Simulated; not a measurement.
A crystal relaxed with r2SCAN has space group Imm2 (No. 44) and a = 4.363 Å, b = 13.075 Å, c = 6.158 Å.

```csv
atom,site,x,y,z
Xx,4d,0.5000,0.1665,0.4998
Sb,4d,0.0000,0.1661,0.2492
Ga,2a,0.0000,0.0000,0.0001
Sb,2b,0.5000,0.0000,0.7519
```

r2SCAN gives an indirect gap of 1.07 eV, from Γ to G₀–X (0.12 of the way from G₀); the least direct gap is 1.37 eV at Γ. HSE06 gives an indirect gap of 1.40 eV, from Γ to G₀–X (0.12 of the way from G₀); the least direct gap is 1.66 eV at Γ. Meshes: r2SCAN 8×8×8, HSE06 4×4×4.

**Question.** Which element is Xx?
A. Tl
B. In
C. Al
D. B

**Answer.** C. Xx is Al: Al2GaSb3, ordered on the zincblende lattice (Imm2) with 6 atoms a cell. Al is surrounded by 4 Sb at 2.67 Å; Sb is surrounded by 1 Ga at 2.66 Å and 3 Al at 2.67 Å; Ga is surrounded by 4 Sb at 2.66 Å; Sb is surrounded by 2 Ga at 2.66 Å and 2 Al at 2.67 Å.

No spin polarisation. The prototype was imposed, so other structures may be more stable.

Spin-orbit coupling is left out, which matters wherever the heavy atoms make up the band edges.

Where an edge lies off the special points, it is a point of the mesh or the k point where a search put PBE's edge or least direct gap, reused for the other functionals, whose own edges may lie a little apart.

Time and hardware: 6 timed runs behind this (inputs of 6 atoms) needed 24 s to 4 min of wall time each (median 62 s), on 4 threads of Arm Neoverse V1. Among them: PBE band structure, 24 s; r2SCAN single point, 39 s; r2SCAN relaxation, 83 s; HSE06 single point, 3.8 min. The times give a sense of scale, and aren't a controlled comparison. The hosts were shared with other jobs. The program was a development build.
